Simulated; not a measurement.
(110) slab of diamond, 8.8 Å thick as cut, ended by F

PAW, plane waves, no spin–orbit coupling unless named; atoms relaxed with PBEsol, the curve by HSE06. The curve holds the local part of the PAW potentials, so its shape inside matter depends on the files.

```
CELL_PARAMETERS angstrom
1.77690 -1.77690 0.00000
0.00000 0.00000 3.55380
-17.17931 -17.17931 0.00000
ATOMIC_POSITIONS crystal
C 0.99930 0.00019 0.52588
C 0.99928 0.99271 0.32140
C 0.99929 0.25695 0.67852
C 0.99930 0.25019 0.47415
C 0.99928 0.99649 0.62916
C 0.99930 0.99987 0.42246
C 0.99929 0.25035 0.57757
C 0.99929 0.25375 0.37081
C 0.49928 0.49268 0.67868
C 0.49930 0.50019 0.47418
C 0.49928 0.75379 0.62926
C 0.49930 0.75033 0.42249
C 0.49929 0.49988 0.57761
C 0.49929 0.49644 0.37088
C 0.49930 0.75020 0.52591
C 0.49928 0.75697 0.32152
F 0.99925 0.13263 0.27008
F 0.99928 0.11305 0.72957
F 0.49929 0.63199 0.73005
F 0.49925 0.61371 0.27043
```

Planar mean of the electrostatic potential energy along the normal, from the vacuum level:

```csv
z (Å),v (eV)
0.00,0.00
0.40,0.00
0.67,0.00
1.08,0.00
1.35,0.00
1.75,0.00
2.02,0.00
2.43,0.00
2.70,0.00
3.10,0.00
3.37,0.00
3.78,0.00
4.05,0.00
4.45,0.00
4.72,-0.01
5.13,-0.06
5.40,-0.21
5.80,-1.10
6.07,-6.46
6.48,-14.67
6.75,-15.60
7.15,-11.53
7.42,-16.56
7.83,-24.29
8.23,-17.08
8.50,-15.70
8.91,-24.12
9.18,-23.01
9.58,-14.26
9.85,-17.23
10.26,-24.70
10.53,-20.93
10.93,-14.15
11.20,-19.61
11.61,-24.23
11.88,-18.56
12.28,-15.39
12.55,-21.87
12.96,-22.79
13.23,-16.30
13.63,-17.49
13.90,-23.67
14.31,-20.67
14.58,-14.57
14.98,-19.90
15.25,-24.63
15.66,-18.52
15.93,-15.05
16.33,-22.96
16.74,-20.58
17.01,-12.69
17.41,-14.50
17.68,-15.59
18.09,-10.00
18.36,-2.99
18.76,-0.37
19.03,-0.10
19.44,-0.02
19.71,-0.01
20.11,0.00
20.38,0.00
20.79,0.00
21.06,0.00
21.46,0.00
21.73,0.00
22.14,0.00
22.41,0.00
22.81,0.00
23.08,0.00
23.49,0.00
23.76,0.00
24.16,0.00
```

Q: How far below the vacuum level do the top filled and the lowest empty level lie, by each functional?

A: PBEsol: 7.82 and 3.48 eV (gap 4.33 eV, a 6×4×1 mesh); HSE06: 8.91 and 3.08 eV (gap 5.82 eV, a 4×3×1 mesh). Either level can be a surface state and not a band edge of the crystal.
